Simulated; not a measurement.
The cell is CaO as a honeycomb monolayer; cell and atoms were relaxed with r2SCAN. In-plane lattice: a = 3.760 Å, b = 3.760 Å, γ = 120.0°; thickness between the outer nuclei 0.00 Å. Ca is surrounded by 3 O at 2.17 Å; O is surrounded by 3 Ca at 2.17 Å.

```cif
data_structure
_symmetry_space_group_name_H-M 'P 1'
_symmetry_Int_Tables_number 1
_cell_length_a 3.7604
_cell_length_b 3.7604
_cell_length_c 24.6000
_cell_angle_alpha 90.000
_cell_angle_beta 90.000
_cell_angle_gamma 120.000
_cell_volume 301.25
loop_
_atom_site_label
_atom_site_type_symbol
_atom_site_fract_x
_atom_site_fract_y
_atom_site_fract_z
_atom_site_occupancy
Ca1 Ca 0.33333 0.66667 0.33333 1
O1 O 0.66667 0.33333 0.33333 1
```
The sheet repeats along a and b alone.

3 runs of a plane-wave code on this cell differ in the functional (and in the settings that go with it). Levels are in eV from each run's valence top; v1 is the last filled band, c1 the first empty one.

Run A, mean stress +0.4 N/m (compression positive):
```
point      v5     v3     v1    c1    c2    c3
    Γ  -18.63  -0.86  -0.43  2.57  3.79  4.54
    M  -18.70  -0.97   0.00  5.24  5.85  5.94
    K  -18.80  -0.70  -0.08  5.27  5.41  5.81
```

Run B, mean stress 0.0 N/m (compression positive):
```
point      v5     v3     v1    c1    c2    c3
    Γ  -19.18  -0.86  -0.44  3.10  4.28  4.87
    M  -19.25  -0.96   0.00  5.86  6.41  6.53
    K  -19.35  -0.70  -0.08  5.81  5.97  6.54
```

Run C, mean stress -1.6 N/m (compression positive):
```
point      v5     v3     v1    c1    c2    c3
    Γ  -18.43  -0.88  -0.42  2.66  4.11  4.91
    M  -18.51  -1.00   0.00  5.25  5.85  5.92
    K  -18.61  -0.73  -0.08  5.12  5.33  5.86
```

Question: Match the runs to LDA, PBE, r2SCAN.

Answer: A is PBE, B is r2SCAN, C is LDA. In order of the gap: PBE 2.57, LDA 2.66, r2SCAN 3.10 eV. The stress vanishes for r2SCAN, which relaxed the cell.

These are computed values for a spin-unpolarised cell that may be hypothetical; none is a measurement.

Wall-clock times with 2 atoms in the input: LDA single point, 3.5 s on 2 threads; PBE band structure, 5.2 s on 2 threads; r2SCAN relaxation, 5.6 s on one NVIDIA H100 GPU, with 2 threads; PBE relaxation, 6.3 s on one NVIDIA H100 GPU, with 2 threads; r2SCAN single point, 8.7 s on 2 threads. They ran on 2 threads of AMD EPYC 7R13 (Zen 3), plus one NVIDIA H100 GPU for 2 of the runs. Launch command of the longest: `dft run input.yaml --threads 2 --pin off --max-ram 20275MiB --backend cpu --events-out ev --progress --plain --runs-dir out`. Each time covers all that its run computed. The hosts were shared, and the program was a development build.
